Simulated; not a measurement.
An input:

```yaml
crystal:
  lattice:
    - [0.0, 2.4475242823, 2.4475242823]
    - [2.4475242823, 0.0, 2.4475242823]
    - [2.4475242823, 2.4475242823, 0.0]
  atoms:
    - { symbol: Mn, position: [0.125, 0.125, 0.125] }
    - { symbol: Mn, position: [0.875, 0.875, 0.875] }
hamiltonian:
  xc: r2scan
  pseudopotentials:
    kind: paw
    paw:
      Mn: "pseudopotentials/Mn.paw"
basis:
  ecutwfc: 500
  fft_grid_basis: typed
kpoints:
  mp_grid: { grid: [18, 18, 18], shift: [0, 0, 0] }
magnetization:
  spin_polarized: false
scf:
  occupations: { method: fermi_dirac, width: 0.1 }
```

Terminal output

```
Engine: dft, x86_64-unknown-linux-gnu
Pseudopotentials: kind: paw
Pseudopotential: Mn, paw, valence charge 15, recommended cutoff 500 eV (meta_gga) 
Functional definition: r2SCAN
  parameter k0 = 0.174
  parameter k1 = 0.065
  parameter a1 = 4.9479
  exchange = r2scan_x(k0 = k0, k1 = k1, a1 = a1)
  correlation = r2scan_c
Crystal: 2 atoms, lattice volume = 29.323 Å³
Basis set: ecut = 500 eV, 725 PW (Γ), exchange–correlation on 108×108×108 points (64 copies of the dense FFT grid, shifted against one another)
Bands: 19, of which v1, the nominal top of the filled ones, is band 15 counted from 1 (14 counted from 0)
Symmetry: 48 space group operations
Space group: Fd-3m (ITA 227), of the structure as read, at distance tolerance 3.1e-5 Å
k-points: 195 of 5832
Non-local potential: Mn, projectors of the file, l = 0: 3, l = 1: 2, l = 2: 3, l = 3: 1
PAW form: soft (Blöchl's): semilocal exchange-correlation on the pseudo side does not see the compensation charge
PAW frozen core: Mn, regenerated for the run's functional (the file was generated under x = pbe(κ = 0.804, μ = 0.2195149727645171), c = pbe(β = 0.06672455060314922))
PAW one-centre angular grid: Mn, 590 points (default); XC on 160 Gauss nodes
Initial density: superposition of atomic densities (neutral atoms: chi_scale 0, normalization atom), corrected by the library's trained network
Initial wavefunctions: pseudopotential atomic-orbital guess
Functional: x = r2scan, c = r2scan; τ floored in thin density (d = 2e-4 eV/Å³)
SCF iter   1: F=—  HF=-7804.061289 eV  |F-HF|=—  |Δ(HF+E_count)|=         —  Δρ=1.22e-2  dr2=1.32e-2  dr2_τ=1.26e-1  ethr=1.77e-3  ⟨swp⟩=3.2  Hψ=13989  notcnv=0
SCF iter   2: F=—  HF=-7804.196919 eV  |F-HF|=—  |Δ(HF+E_count)|=   1.36e-1  Δρ=9.00e-3  dr2=1.64e-2  dr2_τ=3.55e-4  ethr=4.39e-5  ⟨swp⟩=2.0  Hψ=8967  notcnv=0
SCF iter   3: F=—  HF=-7804.197557 eV  |F-HF|=—  |Δ(HF+E_count)|=   6.38e-4  Δρ=4.82e-3  dr2=3.46e-3  dr2_τ=2.67e-4  ethr=4.39e-5  ⟨swp⟩=2.0  Hψ=5850  notcnv=0
SCF iter   4: F=—  HF=-7804.200009 eV  |F-HF|=—  |Δ(HF+E_count)|=   2.45e-3  Δρ=2.19e-3  dr2=9.08e-4  dr2_τ=1.55e-5  ethr=1.15e-5  ⟨swp⟩=2.0  Hψ=5068  notcnv=0
SCF iter   5: F=—  HF=-7804.200029 eV  |F-HF|=—  |Δ(HF+E_count)|=   2.00e-5  Δρ=6.66e-4  dr2=8.36e-5  dr2_τ=1.41e-6  ethr=3.03e-6  ⟨swp⟩=2.1  Hψ=5000  notcnv=0
SCF iter   6: F=—  HF=-7804.200066 eV  |F-HF|=—  |Δ(HF+E_count)|=   3.67e-5  Δρ=9.96e-5  dr2=3.77e-6  dr2_τ=3.65e-8  ethr=2.79e-7  ⟨swp⟩=2.0  Hψ=5125  notcnv=0
SCF iter   7: F=—  HF=-7804.200076 eV  |F-HF|=—  |Δ(HF+E_count)|=   9.71e-6  Δρ=6.37e-5  dr2=1.31e-6  dr2_τ=6.96e-9  ethr=1.26e-8  ⟨swp⟩=2.0  Hψ=5165  notcnv=0
SCF iter   8: F=-7804.200077 eV  HF=-7804.200077 eV  |F-HF|=2.53e-8  |Δ(HF+E_count)|=   7.41e-7  Δρ=1.19e-5  dr2=3.63e-8  dr2_τ=4.25e-10  ethr=3.33e-10  ⟨swp⟩=2.0  Hψ=10795  notcnv=0
SCF 1 converged in 8 iterations: F = -7804.200077 eV  dr2 = 3.63e-8
SCF converged after 8 iterations
Free energy (F): -7804.200077 eV
Harris-Foulkes:  -7804.200077 eV  (|F-HF|=2.53e-8)
Internal energy: -7804.151341 eV  (E = F + TS)
E sigma→0 (E₀):  -7804.175709 eV
Entropy (-TS):   -0.048735 eV (-24.368 meV/atom)
Fermi energy:    13.515562 eV
--- Per-component energies (eV) ---
  E_band       = -540.225412
  E_kinetic    = 620.728783
  E_local      = -4292.762087  (includes V_loc(G=0)·N_el)
  E_nonlocal   = 483.467430
  E_hartree    = 1789.642910
  E_xc         = -220.859116
  E_vxc        = -326.006591  (∫ρ·V_xc dr)
  E_paw        = -2618.405245  (= ΣΔE_a)
  E_vpaw       = -627.731609  (= ΣTr[D̂ρ^β])
  E_aug_tail   = -0.000009  (compensation charges beyond the density's cutoff)
  E_vtau       = 22.777106  (kinetic-family band-sum trace: ∫τ·v_τ [+ j·A + Jᵃ·Aᵃ] dr)
  E_ewald      = -3565.397920
  E_core_change = -0.566086  (= ΣΔE_core)
  E_smearing   = -0.048735  (= −TS)
  E_closure    = -0.000000  (closes the sum)
  Σ components = -7804.200077   (vs F -7804.200077, Δ=0.00e0)
```

Command:

```sh
dft run input.yaml --threads 1 --pin off --max-ram 3584MiB --backend cpu --events-out ev --progress --plain --runs-dir out
```

On 1 thread of Intel(R) Xeon(R) Platinum 8259CL CPU @ 2.50GHz (Skylake/Cascade Lake) (shared host) this took about 15 s of wall time and 15 s of CPU time.
